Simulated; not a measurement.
**HfTi2B6: computed properties**

All numbers below come from DFT PBE, scalar-relativistic, plane waves, PAW.

Plane waves to 420 eV, a k mesh through Γ of 12×12×12 on the computed 9-atom cell and Gaussian smearing (0.10 eV); no spin polarisation.

The structure is relaxed at this level of theory with its symmetry kept, and needn't be the ground state of this composition.

```cif
data_structure
_symmetry_space_group_name_H-M 'P6/mmm'
_symmetry_Int_Tables_number 191
_cell_length_a 5.6382
_cell_length_b 5.6382
_cell_length_c 3.4527
_cell_angle_alpha 90.000
_cell_angle_beta 90.000
_cell_angle_gamma 120.000
_cell_volume 95.06
loop_
_atom_site_label
_atom_site_type_symbol
_atom_site_symmetry_multiplicity
_atom_site_Wyckoff_symbol
_atom_site_fract_x
_atom_site_fract_y
_atom_site_fract_z
_atom_site_occupancy
Hf1 Hf 1 b 0.00000 0.00000 0.50000 1
Ti1 Ti 2 d 0.33333 0.66667 0.50000 1
B1 B 6 l 0.17770 0.82230 0.00000 1
```

| Quantity | Value |
| --- | --- |
| Space group | P6/mmm (No. 191) |
| Volume per atom | 71.3 bohr³ |
| Formation energy from the elements' standard states (uncorrected) | -0.003 eV/atom |
| Kohn–Sham band gap | none (metal) |
| Density of states at the Fermi level | 4.0 states/eV per cell |
| Orbital (Löwdin) character within 0.5 eV of the Fermi level | Ti 3d 61 %, B 2p 28 % |
| Bader charge by site (e) | Hf (1 in the cell) 1.69, Ti (2 in the cell) 1.34, B (6 in the cell) -0.73 |

Spin-orbit coupling is left out, which matters for the bands of heavy elements.

The cell was found from a structure generator's guess, not taken from experiment. Löwdin shares on free-atom orbitals overweight diffuse shells.

Wall-clock times with 9 atoms in the input, where recorded: PBE single point, 5.5 min; PBE cell relaxation, 5.7 min. They ran on one thread of AMD EPYC (Zen 3). Launch command: `dft run input.yaml --threads 1 --pin off --max-ram 2560MiB --backend cpu --events-out ev --progress --plain --runs-dir out`. This isn't a like-for-like benchmark. The hosts were shared, so the times are rough. The program was a development build.
